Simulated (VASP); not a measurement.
# YN in VASP: one cell, several levels of theory

What does VASP give for rocksalt YN, under +3.0 % equal strain in all directions, the cell held fixed? Runs: PBE, r2SCAN. The results are then set beside those of the unnamed code for the same cell.

Program: VASP 6.6.1. PAW datasets, plane waves. (Simulation; spin polarisation is off.)

**1. Starting point**

The cell comes from an earlier relaxation with r2SCAN in another program.

Space group Fm-3m (No. 225), cubic; a = 5.043 Å in the conventional setting, 16.03 Å³ an atom. Near Y stand 6 N at 2.52 Å; near N stand 6 Y at 2.52 Å.

As a file:

```xyz
2
Lattice="0.0000 2.5215 2.5215 2.5215 0.0000 2.5215 2.5215 2.5215 0.0000" Properties=species:S:1:pos:R:3 pbc="T T T"
Y     0.0000    0.0000    0.0000
N     2.5215    2.5215    2.5215
```

**2. Single point with PBE**

File INCAR:

```
ENCUT = 520.000000
SIGMA = 0.020000
EDIFF = 1.00e-07
GGA = PE
PREC = Accurate
IBRION = -1
ISIF = 2
ISMEAR = -1
NBANDS = 15
NELM = 120
NSW = 0
LASPH = .TRUE.
LCHARG = .TRUE.
LELF = .TRUE.
LWAVE = .FALSE.
LREAL = .FALSE.
```

File KPOINTS:

```
KPOINTS created by Atomic Simulation Environment
0
Gamma
10 10 10
0 0 0
```

File KPOINTS_OPT:

```
special points
7
Reciprocal
0.0000000000 0.0000000000 0.0000000000 1
0.5000000000 0.0000000000 0.5000000000 1
0.6250000000 0.2500000000 0.6250000000 1
0.3750000000 0.3750000000 0.7500000000 1
0.5000000000 0.5000000000 0.5000000000 1
0.5000000000 0.2500000000 0.7500000000 1
0.0000000000 0.5000000000 0.5000000000 1
```

File POSCAR:

```
Y  N
 1.0000000000000000
     0.0000000000000000    2.5214895869000000    2.5214895869000000
     2.5214895869000000    0.0000000000000000    2.5214895869000000
     2.5214895869000000    2.5214895869000000    0.0000000000000000
 Y   N
   1   1
Cartesian
  0.0000000000000000  0.0000000000000000  0.0000000000000000
  2.5214895869000000  2.5214895869000000  2.5214895869000000
```

The run uses the recommended PBE PAW datasets (16 valence electrons a neutral cell).

The run is started by

```sh
$ mpirun -np 1 vasp_std
```

Standard output, without the iteration lines:

```text
POSCAR found type information on POSCAR Y N
 POSCAR found :  2 types and       2 ions
 LDA part: xc-table for (Slater+PW92), standard interpolation
 POSCAR, INCAR and KPOINTS ok, starting setup
 FFT: planning ... GRIDC
 FFT: planning ... GRID_SOFT
 FFT: planning ... GRID
 WAVECAR not read
 entering main loop
 Start KPOINTS_OPT (optional k-point list driver)
k-point batch [1-7\7]
```

OSZICAR:

```text
N       E                     dE             d eps       ncg     rms          rms(c)
DAV:   1     0.518345414318E+02    0.51835E+02   -0.83533E+03  1410   0.106E+03
DAV:   2    -0.189802837510E+02   -0.70815E+02   -0.63968E+02  1976   0.223E+02
DAV:   3    -0.218433310037E+02   -0.28630E+01   -0.28464E+01  1796   0.390E+01
DAV:   4    -0.218882123205E+02   -0.44881E-01   -0.44874E-01  1692   0.482E+00
DAV:   5    -0.218889358437E+02   -0.72352E-03   -0.72352E-03  1753   0.526E-01    0.258E+01
DAV:   6    -0.184886570666E+02    0.34003E+01   -0.94713E+00  1550   0.237E+01    0.292E+01
DAV:   7    -0.181763989880E+02    0.31226E+00   -0.60568E-01  1725   0.663E+00    0.211E+01
DAV:   8    -0.181819230257E+02   -0.55240E-02   -0.36416E-01  1942   0.529E+00    0.101E+01
DAV:   9    -0.181332450279E+02    0.48678E-01   -0.72149E-02  1785   0.268E+00    0.180E+00
DAV:  10    -0.181334417886E+02   -0.19676E-03   -0.70961E-03  1578   0.745E-01    0.525E-01
DAV:  11    -0.181334867263E+02   -0.44938E-04   -0.53879E-04  1932   0.196E-01    0.330E-01
DAV:  12    -0.181334638486E+02    0.22878E-04   -0.54658E-05  1713   0.665E-02    0.494E-02
DAV:  13    -0.181334646397E+02   -0.79101E-06   -0.41804E-06  1620   0.180E-02    0.104E-02
DAV:  14    -0.181334646833E+02   -0.43682E-07   -0.25146E-07  1850   0.384E-03
   1 F= -.18133465E+02 E0= -.18133464E+02  d E =-.579363E-06
       N       E                     dE             ncg
DAV:   1     0.290555169209E+03   -0.43328E+04      210
DAV:   2    -0.138956164029E+03   -0.42951E+03      287
DAV:   3    -0.155653402328E+03   -0.16697E+02      273
DAV:   4    -0.155966304197E+03   -0.31290E+00      246
DAV:   5    -0.155968825471E+03   -0.25213E-02      259
DAV:   6    -0.155968859610E+03   -0.34139E-04      259
DAV:   7    -0.155968860194E+03   -0.58335E-06      259
DAV:   8    -0.155968860203E+03   -0.95426E-08      189
```

The lines after F= are the extra pass for the points of KPOINTS_OPT, at fixed density; their E is not a total energy.

Parts of OUTCAR:

```text
k-points           NKPTS =     47   k-points in BZ     NKDIM =     47   number of bands    NBANDS=     15

   NELECT =      16.0000    total number of electrons

   dimension x,y,z NGX =    28 NGY =   28 NGZ =   28
   dimension x,y,z NGXF=    56 NGYF=   56 NGZF=   56

  energy-cutoff  :      520.00
  volume of cell :       32.06
      direct lattice vectors                 reciprocal lattice vectors
     0.000000000  2.521489587  2.521489587    -0.198295485  0.198295485  0.198295485
     2.521489587  0.000000000  2.521489587     0.198295485 -0.198295485  0.198295485
     2.521489587  2.521489587  0.000000000     0.198295485  0.198295485 -0.198295485

 k-points in reciprocal lattice and weights: KPOINTS created by Atomic Simulation Env
   0.00000000  0.00000000  0.00000000       0.001
   0.10000000  0.00000000  0.00000000       0.008
   0.20000000  0.00000000  0.00000000       0.008
   0.30000000  0.00000000  0.00000000       0.008
   0.40000000  0.00000000  0.00000000       0.008
   0.50000000  0.00000000  0.00000000       0.004
   0.10000000  0.10000000  0.00000000       0.006
   0.20000000  0.10000000  0.00000000       0.024
[... 39 more k-points ...]

 E-fermi :   3.7781

 k-point     1 :       0.0000    0.0000    0.0000
  band No.  band energies     occupation
      1     -37.6334      2.00000
      2     -17.3392      2.00000
      3     -17.3392      2.00000
      4     -17.3392      2.00000
      5      -9.0591      2.00000
      6       3.6130      1.99948
      7       3.6130      1.99948
      8       3.6130      1.99948
      9       6.6004      0.00000
     10       6.6004      0.00000
     11       6.6004      0.00000
     12       6.9550      0.00000
     13       8.3571      0.00000
     14       8.3571      0.00000
     15      14.1424      0.00000

 k-point     2 :       0.1000    0.0000    0.0000
  band No.  band energies     occupation
      1     -37.6261      2.00000
      2     -17.4229      2.00000
      3     -17.3454      2.00000
      4     -17.3454      2.00000
      5      -8.9256      2.00000
      6       2.9996      2.00000
      7       3.3133      2.00000
      8       3.3133      2.00000
      9       6.6508      0.00000
     10       6.8200      0.00000
     11       6.8200      0.00000
     12       7.5586      0.00000
     13       8.8005      0.00000
     14       8.8005      0.00000
     15      14.7134      0.00000

 k-point     3 :       0.2000    0.0000    0.0000
  band No.  band energies     occupation
      1     -37.6068      2.00000
      2     -17.6328      2.00000
      3     -17.3616      2.00000
      4     -17.3616      2.00000
      5      -8.5789      2.00000
      6       1.8617      2.00000
      7       2.7003      2.00000
      8       2.7004      2.00000
      9       6.8340      0.00000
     10       7.4020      0.00000
     11       7.4020      0.00000
     12       8.7559      0.00000
     13       9.8639      0.00000
     14       9.8639      0.00000
     15      16.0267      0.00000

 k-point     4 :       0.3000    0.0000    0.0000
  band No.  band energies     occupation
      1     -37.5828      2.00000
      2     -17.8763      2.00000
      3     -17.3815      2.00000
      4     -17.3815      2.00000
      5      -8.1502      2.00000
      6       0.8011      2.00000
      7       2.1232      2.00000
      8       2.1232      2.00000
      9       7.3277      0.00000
     10       8.2256      0.00000
     11       8.2256      0.00000
     12       9.8202      0.00000
     13      11.1259      0.00000
     14      11.1259      0.00000
     15      16.5877      0.00000

 k-point     5 :       0.4000    0.0000    0.0000
  band No.  band energies     occupation
      1     -37.5633      2.00000
      2     -18.0624      2.00000
      3     -17.3975      2.00000
      4     -17.3975      2.00000
      5      -7.7965      2.00000
      6       0.0628      2.00000
      7       1.7378      2.00000
      8       1.7378      2.00000
      9       8.1472      0.00000
     10       9.0565      0.00000
     11       9.0565      0.00000
     12      10.1296      0.00000
     13      12.2508      0.00000
     14      12.2508      0.00000
     15      16.1114      0.00000

 k-point     6 :       0.5000    0.0000    0.0000
  band No.  band energies     occupation
      1     -37.5558      2.00000
      2     -18.1312      2.00000
      3     -17.4036      2.00000
      4     -17.4036      2.00000
      5      -7.6582      2.00000
      6      -0.2036      2.00000
      7       1.6041      2.00000
      8       1.6041      2.00000
      9       8.8398      0.00000
     10       9.4397      0.00000
     11       9.4397      0.00000
     12       9.7659      0.00000
     13      12.7862      0.00000
     14      12.7862      0.00000
     15      16.0064      0.00000

 k-point     7 :       0.1000    0.1000    0.0000
  band No.  band energies     occupation
      1     -37.6237      2.00000
      2     -17.4203      2.00000
      3     -17.3619      2.00000
      4     -17.3619      2.00000
      5      -8.8915      2.00000
      6       2.6168      2.00000
      7       3.4328      2.00000
      8       3.4328      2.00000
      9       6.2114      0.00000
     10       7.1417      0.00000
     11       7.1417      0.00000
     12       7.4243      0.00000
     13       8.4776      0.00000
     14       9.4581      0.00000
     15      14.8967      0.00000

 k-point     8 :       0.2000    0.1000    0.0000
  band No.  band energies     occupation
      1     -37.6084      2.00000
      2     -17.5738      2.00000
      3     -17.3864      2.00000
      4     -17.3732      2.00000
      5      -8.6450      2.00000
      6       1.8339      2.00000
      7       2.9470      2.00000
      8       3.0788      2.00000
      9       6.1292      0.00000
     10       7.6030      0.00000
     11       7.7459      0.00000
     12       8.1895      0.00000
     13       9.0240      0.00000
     14      10.5761      0.00000
     15      15.9829      0.00000

[... the tables of k-points 9 to 47 left out ...]

  Total       -2.2334443     -2.2334443     -2.2334443     -0.0000000     -0.0000000     -0.0000000
  in kB     -111.6051365   -111.6051365   -111.6051365     -0.0000000     -0.0000000     -0.0000000
  external PRESSURE =    -111.6051365 kB  Pullay stress =       0.0000000 kB

 POSITION                                       TOTAL-FORCE (eV/Angst)
 -----------------------------------------------------------------------------------
      0.00000      0.00000      0.00000        -0.000000     -0.000000     -0.000000
      2.52149      2.52149      2.52149         0.000000      0.000000      0.000000
 -----------------------------------------------------------------------------------
    total drift:                                0.000000      0.000000      0.000000

  FREE ENERGIE OF THE ION-ELECTRON SYSTEM (eV)
  ---------------------------------------------------
  free  energy   TOTEN  =       -18.1334646833 eV

  energy  without entropy=      -18.1334641040  energy(sigma->0) =      -18.13346439
```

Hardware: 1 MPI rank of Intel Xeon Platinum 8488C, shared host.

The levels at the points of KPOINTS_OPT are read from vasprun.xml.

Levels at the named points, in eV from the top of band v (v: the last filled band by count, c: the next):

| point | v−1 | v | c | c+1 |
| --- | --- | --- | --- | --- |
| Γ | 0.00 | 0.00 | 2.99 | 2.99 |
| X | -0.45 | -0.45 | 0.33 | 6.26 |
| U | -1.66 | -1.23 | 2.36 | 5.76 |
| K | -1.66 | -1.23 | 2.36 | 5.76 |
| L | -2.01 | -2.01 | 5.23 | 5.83 |
| W | -1.57 | -1.57 | 3.76 | 3.76 |

The PBE gap is 0.33 eV and indirect (Γ to X), with 0.78 eV as the least direct one. The pressure is -11.16 GPa; the forces vanish within 0.01 eV/Å.

Axes a, b and c in the maps are those of this run's conventional cell (a, b, c = 5.043, 5.043, 5.043 Å).

Density in a lattice plane of the grid's cell (edges 5.04 and 5.04 Å, at 0.000 of the third edge), which holds Y and N.

Values in e/Å³, 12 rows by 12 columns:
```
3.61 2.52 0.77 0.24 0.50 1.63 2.70 1.62 0.50 0.24 0.77 2.52
1.20 0.77 0.24 0.13 0.23 0.50 0.71 0.50 0.23 0.13 0.24 0.77
0.32 0.24 0.13 0.09 0.13 0.24 0.32 0.24 0.13 0.09 0.13 0.24
0.71 0.50 0.23 0.13 0.24 0.77 1.20 0.77 0.24 0.13 0.23 0.50
2.70 1.63 0.50 0.24 0.77 2.52 3.61 2.52 0.77 0.24 0.50 1.62
3.56 2.70 0.71 0.32 1.20 3.61 4.92 3.61 1.20 0.32 0.71 2.70
2.70 1.62 0.50 0.24 0.77 2.52 3.61 2.52 0.77 0.24 0.50 1.63
0.71 0.50 0.23 0.13 0.24 0.77 1.20 0.77 0.24 0.13 0.23 0.50
0.32 0.24 0.13 0.09 0.13 0.24 0.32 0.24 0.13 0.09 0.13 0.24
1.20 0.77 0.24 0.13 0.23 0.50 0.71 0.50 0.23 0.13 0.24 0.77
3.61 2.52 0.77 0.24 0.50 1.62 2.70 1.63 0.50 0.24 0.77 2.52
4.92 3.61 1.20 0.32 0.71 2.70 3.56 2.70 0.71 0.32 1.20 3.61
```
Columns run along the first of these edges and rows up along the second, over one cell in 12 and 12 even steps from the bottom left corner. Atoms in the plane (fractional): Y at (0.00, 0.00), Y at (0.50, 0.50), N at (0.00, 0.50), N at (0.50, 0.00).

ELF in the same plane.

Ten even steps from ' ' (0.07) to '@' (0.82):
```
##%%%%%%**::..++%%@@@@**==**@@@@%%++..::**%%%%%%
%%%%%%##==....==%%@@@@@@@@@@@@@@%%==....==##%%%%
%%##**==..    --**%%@@@@@@@@@@%%**--    ..==**##
----::..      ::--++++******++++--::      ..::--
........          ..............          ......
****++++--::      ..::------::..      ::--++++**
@@@@@@%%**--    ..==**##%%##**==..    --**%%@@@@
@@@@@@@@%%==....==##%%%%%%%%%%##==....==%%@@@@@@
==**@@@@%%++..::**%%%%%%##%%%%%%**::..++%%@@@@**
  --%%@@%%++..--**%%%%######%%%%**--..++%%@@%%--
==**@@@@%%++..::**%%%%%%##%%%%%%**::..++%%@@@@**
@@@@@@@@%%==....==##%%%%%%%%%%##==....==%%@@@@@@
@@@@@@%%**--    ..==**##%%##**==..    --**%%@@@@
****++++--::      ..::------::..      ::--++++**
........          ..............          ......
----::..      ::--++++******++++--::      ..::--
%%##**==..    --**%%@@@@@@@@@@%%**--    ..==**##
%%%%%%##==....==%%@@@@@@@@@@@@@@%%==....==##%%%%
##%%%%%%**::..++%%@@@@**==**@@@@%%++..::**%%%%%%
####%%%%**--..++%%@@%%--  --%%@@%%++..--**%%%%##
```
Columns run along the first of these edges and rows up along the second, over one cell in 24 and 20 even steps from the bottom left corner. Atoms in the plane (fractional): Y at (0.00, 0.00), Y at (0.50, 0.50), N at (0.00, 0.50), N at (0.50, 0.00).

Both are smooth fields of the valence electrons: close to the nuclei they are not physical.

Outside the cores ELF peaks at 0.83 in the shell around N, 0.7 Å from N.

(Part 1 of 2 ends here.)

Wall-clock times with 2 atoms in the input: PBE single point, 29 s; r2SCAN single point, 82 s. They ran on one MPI rank of Intel Xeon Platinum 8488C. This isn't a like-for-like benchmark. The machines were shared with other jobs, which can slow a run.
